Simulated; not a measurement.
Theory: DFT PBE, scalar-relativistic, plane waves, PAW. All cells share a 420 eV cutoff and Γ-centred k meshes spaced at most about 0.3 Å⁻¹ (about 0.25 or finer for metals, 2π included). No spin polarisation.

These are static total energies at zero pressure.

**Question.** Which of these relaxed structures of Na2C3 is the lowest in energy?
1.

Space group P321 (No. 150). a = 5.472 Å, b = 5.472 Å, c = 5.491 Å, α = 90.00°, β = 90.00°, γ = 120.00°
| atom | site | symmetry | x | y | z |
| --- | --- | --- | --- | --- | --- |
| Na | 2d | 3.. | 0.3333 | 0.6667 | 0.5166 |
| C | 3f | .2. | 0.1503 | 0.0000 | 0.5000 |

2.

Space group P-3m1 (No. 164). a = 2.645 Å, b = 2.645 Å, c = 8.789 Å, α = 90.00°, β = 90.00°, γ = 120.00°
```json
{"atom": "Na", "site": "2d", "symmetry": "3m.", "x": "0.3333", "y": "0.6667", "z": "0.2133"}
{"atom": "C", "site": "1a", "symmetry": "-3m.", "x": "0.0000", "y": "0.0000", "z": "0.0000"}
{"atom": "C", "site": "2d", "symmetry": "3m.", "x": "0.3333", "y": "0.6667", "z": "0.5031"}
```

**Answer.** 1. The other, cell 2, lies 0.43 eV/atom higher. Counting C atoms around Na (those within 1.25 times the shortest such distance or 1.15 times the sum of covalent radii; a plus sign parts nearer from farther groups): cell 1 has Na 3; cell 2 has Na 4+3. Cell 1 holds C–C units of three or more atoms (shortest 1.42 Å); cell 2 holds C–C nets (shortest 1.53 Å). Both come from invented guesses. Even the lowest of the cells shown lies +0.81 eV/atom against the elements.

No dispersion correction is applied, so the spacing and binding between layers, chains or molecules are poorly described (P321), and this can change margins and order among such cells. Cells relaxed within their symmetry can be saddle points. Some types were kept out of the candidates beforehand, so the set may lack a known form.
